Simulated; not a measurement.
A generator proposed this cell of EuN.

```
CELL_PARAMETERS angstrom
3.00420 0.00000 0.00000
0.00000 3.00420 0.00000
0.00000 0.00000 3.66061
ATOMIC_POSITIONS crystal
Eu 0.50000 0.50000 0.50000
N 0.00000 0.00000 0.00000
```

The calculation used an electronic-structure code, DFT PBE, scalar-relativistic, plane waves, PAW. Cutoff 420 eV; k points 6×6×6 on the computed 2-atom cell (Γ-centred); Gaussian smearing, width 0.10 eV; collinear spin from starting moments 7.0 0.0 μB.

The zero of energy is the elements' standard structures at the same level (N₂ as a molecule); no fitted shifts are applied.

Task: Estimate its pressure, forces and energy as it stands.

Result: The pressure is -8.6 GPa (the mean over three directions, positive in compression), the largest force is 0.00 eV/Å (symmetry fixes the atoms), and the energy is −0.03 eV/atom against the elements. The shortest distance is 2.80 Å.

Task: Is it a good guess?

Result: A rough one: relaxing gains about 0.38 eV/atom (the start's value is from the coarse mesh, so the gain is rough) in 11 ionic steps and ends at −0.41 eV/atom on the finer mesh. The symmetry goes from P4/mmm (No. 123) to Pm-3m (No. 221). The end has the caesium chloride type. The volume per atom shrinks by 12.2 %, from 16.5 to 14.5 Å³. The shortest distance goes from 2.80 Å (Eu–N) to 2.66 Å (Eu–N). Conventional cell: a = 3.073 Å. Eu is surrounded by 8 N at 2.66 Å and 6 Eu at 3.07 Å; N is surrounded by 8 Eu at 2.66 Å and 6 N at 3.07 Å.

The last run used collinear spin, an 18×18×18 mesh for its 2-atom cell and Gaussian smearing of 0.10 eV. The 4f shell of Eu is treated without a Hubbard U, which places its levels poorly. The magnetic state reached may not be the lowest. The relaxation can't lower the symmetry of the start, and the grade says only how near the guess is to its own end. Symmetry constrained the relaxation, so the result can be a saddle point.

Wall times with 2 atoms in the input, where recorded: PBE single point, 7.5 s; PBE cell relaxation (2 runs), 35 to 89 s each. They ran on one thread of Arm Neoverse V1. Launch command: `dft run input.yaml --threads 1 --pin off --max-ram 2048MiB --backend cpu --events-out ev --progress --plain --runs-dir out`. Each time covers all that its run computed. The hosts were shared, so the times are rough. The program was a development build.
